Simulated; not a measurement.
Charge transition levels of Zn started on a Si site in β-Si3N4 (first site at 0.232, 0.406, 0.417 in fractions of the cell)

Supercell of 42 atoms (a = 7.625 Å, b = 7.625 Å, c = 8.731 Å, α = 90.00°, β = 90.00°, γ = 120.00°), the single k point (¼, ¼, ¼) without its symmetry partners, the program with PAW and plane waves, without spin–orbit coupling. Each charge state was relaxed with PBEsol; other functionals are single points on PBEsol atoms; where several starts ran, each row takes the lowest. The valence top and gap of the host come from its small cell on a dense mesh, with the band extrema sought between the mesh points, lined up by the mean potential. Energies hold the monopole and alignment terms (assumed dielectric constant 8) and put the Fermi level at the host's valence top.

PBEsol (host gap 4.19 eV):

| charge | energy less that of q = 0 (eV) | moment (μB) | nearest atoms to the placed atom or the middle of the vacant sites (Å) |
| --- | --- | --- | --- |
| 0* | 0.000 | 2.0 | N 1.88, N 1.89, N 1.90, N 1.91 |
| −1* | 0.247 | 1.0 | N 1.89, N 1.89, N 1.90, N 1.91 |
| −2 | 1.196 | 0 (no spin) | N 1.90, N 1.90, N 1.91, N 1.92 |

Q: Where do the PBEsol transition levels lie? A level (q/q′) is [E(q′) − E(q)]/(q − q′).

A: Among the charges computed, from the valence top: (0/−1) at 0.25 eV (with a starred state); (−1/−2) at 0.95 eV (with a starred state).

r²SCAN (host gap 4.98 eV):

| charge | energy less that of q = 0 (eV) | moment (μB) | nearest atoms to the placed atom or the middle of the vacant sites (Å) |
| --- | --- | --- | --- |
| 0 | 0.000 | 2.0 | N 1.88, N 1.89, N 1.90, N 1.91 |
| −1 | 0.461 | 1.0 | N 1.89, N 1.89, N 1.90, N 1.91 |
| −2 | 1.533 | 0 (no spin) | N 1.90, N 1.90, N 1.91, N 1.92 |

Q: Where do the r²SCAN transition levels lie? A level (q/q′) is [E(q′) − E(q)]/(q − q′).

A: Among the charges computed, from the valence top: (0/−1) at 0.46 eV; (−1/−2) at 1.07 eV.

Q: With a host gap of 5.76 eV, estimate where HSE06 puts the levels of the charges −1, −2.

A: Among the charges computed, from the valence top: (−1/−2) at 1.40 eV.

HSE06 (host gap 5.76 eV):

```tsv
charge	energy less that of q = −1 (eV)	moment (μB)	nearest atoms to the placed atom or the middle of the vacant sites (Å)
−1	0.000	1.0	N 1.89, N 1.89, N 1.90, N 1.91
−2	1.400	0 (no spin)	N 1.90, N 1.90, N 1.91, N 1.92
```

Q: By HSE06 the formation energies against the elements at the valence top are 7.95 eV (q = −1), 9.36 eV (q = −2). Which of these states is stable with the Fermi level 4.32 eV above the valence top?

A: E(q) + q·E_F gives 3.63 eV (q = −1), 0.72 eV (q = −2), so q = −2 (charges beyond the list could lie lower).

* the charge sits partly or wholly in a band of the host, so this cell can't place a level with this state, and a match or miss with it says little.

A level within a few tenths of an eV of an edge may be shallow, or near the edge only because that functional's gap is too small. A cell of this size at one k point can't place a shallow carrier.

Semilocal functionals tend to spread a hole or an electron that a hybrid traps, and a hybrid on PBEsol atoms lacks the distortion that traps it.

By PBEsol the host's top filled band at this k point lies 0.42 eV below the valence top and its lowest empty band 0.52 eV above the conduction edge. A charge in those bands shifts the levels by as much, and the point-charge term doesn't apply to it.

Timing: 22 of the runs behind this (inputs of 2 to 42 atoms) took 1.5 to 52 s of wall time each (median 15 s), on 2 to 8 threads of AMD EPYC 7R13 or Arm Neoverse V2 (where recorded), plus one NVIDIA GB300 or H100 GPU for 10 of the runs. For example: PBEsol single point (5 runs, 2 to 42 atoms), 1.5 to 6.9 s each on 7 to 8 threads, plus one NVIDIA GB300 GPU for 2 of the runs; r2SCAN single point (8 runs, 2 to 42 atoms), 1.6 to 30 s each on 2 to 8 threads, plus one NVIDIA GB300 or H100 GPU for 3 of the runs; PBEsol relaxation (2 runs, 42 atoms), 27 to 30 s each on 2 to 7 threads, plus one NVIDIA H100 GPU for one of the runs; HSE06 single point (6 runs, 2 to 42 atoms), 7 to 52 s each on 2 to 8 threads, plus one NVIDIA GB300 or H100 GPU for 3 of the runs. Launch command of the longest: `dft run in.yaml --threads 2 --pin off --max-ram 30400MiB --runs-dir r --events-out ev --progress --plain --backend cuda --devices 0, --max-vram 18GiB`. The times give a sense of scale, and aren't a controlled comparison. Some machines were shared, so the times are rough. The program was a development build.
